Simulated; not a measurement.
Two states of MnO

```yaml
crystal:
  lattice:
    - [4.40033, 2.20016, 2.20016]
    - [2.20016, 4.40033, 2.20016]
    - [2.20016, 2.20016, 4.40033]
  atoms:
    - { symbol: Mn, position: [0.00000, 0.00000, 0.00000] }
    - { symbol: Mn, position: [0.50000, 0.50000, 0.50000] }
    - { symbol: O, position: [0.25000, 0.25000, 0.25000] }
    - { symbol: O, position: [0.75000, 0.75000, 0.75000] }
```

Method: PBE, with U_eff = 6.76 eV on Mn d (all-electron-ortho-atomic projectors); PAW, plane waves to 420 eV, 7×7×7 Γ-centred mesh, fermi-dirac occupations (width 0.1 eV), atoms fixed.

State A: Mn1 up, Mn2 up (collinear spin). State B: Mn1 up, Mn2 down (collinear spin).

Compare the two self-consistent states.

State B is lower by 26.7 meV an atom at zero smearing.

```csv
state,free energy (meV/atom),largest moment in a small sphere (μB),net moment (μB/cell),gap on mesh (eV),pressure (GPa),largest force (eV/Å)
A,26.6,4.30,10.00,0.61,18.7,0.00
B,0.0,4.27,0.00,2.25,16.7,0.00
```

Origin: a known structure type with other elements, at an estimated volume, so it need not be a known compound. Caveats: atoms or cell far from equilibrium; an odd or shifted mesh can miss the band edges, so this level's true gap may be smaller.

Timing: of two timed runs behind this (inputs of 4 atoms), the shorter took 40 s of wall time and the longer 47 s, on one thread (processor not recorded). The program was a development build.
